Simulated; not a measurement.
Computed with DFT PBE, scalar-relativistic, plane waves, PAW. Cutoff 420 eV, Γ-centred meshes of about 0.25 Å⁻¹ or finer for metals and 0.3 Å⁻¹ for insulators (2π included), Gaussian smearing. No spin polarisation.

This relaxed Si2N cell comes from a structure search over trial cells.

```
CELL_PARAMETERS angstrom
7.29907 0.00000 0.00000
0.00000 2.80468 0.00000
0.00000 0.00000 8.18200
ATOMIC_POSITIONS crystal
Si 0.12423 0.75000 0.94728
Si 0.62423 0.75000 0.55272
Si 0.87577 0.25000 0.05272
Si 0.37577 0.25000 0.44728
Si 0.09421 0.25000 0.60157
Si 0.90579 0.75000 0.39843
Si 0.40579 0.75000 0.10157
Si 0.59421 0.25000 0.89843
N 0.10561 0.75000 0.73582
N 0.60560 0.75000 0.76418
N 0.89440 0.25000 0.26418
N 0.39439 0.25000 0.23582
```

Problem. Is this structure dynamically stable?

Solution. As far as tested, yes. The phonons on a 1×4×1 q mesh of the computed 12-atom cell show no imaginary mode. (Phonon run: 4×12×4 k mesh, Gaussian smearing of 0.10 eV.) After random moves of the atoms it relaxes back. The optical modes at Γ run from 89 to 953 cm⁻¹. Si on its first site has 1 N at 1.74 Å and 3 Si at 2.41–2.45 Å; Si on its second site is surrounded by 2 N at 1.78 Å and 1 Si at 2.41 Å; N is surrounded by 3 Si at 1.74–1.78 Å.

Phonons of metals hang on the k mesh and the smearing.

Wall-clock times, where recorded: PBE cell relaxation (12 atoms), 75 s on one thread; PBE phonon run, 3.7 min on 3 threads. They ran on AMD EPYC 9R45 (Zen 5). The times give a sense of scale, and aren't a controlled comparison. The hosts were shared, so the times are rough. The program was a development build.
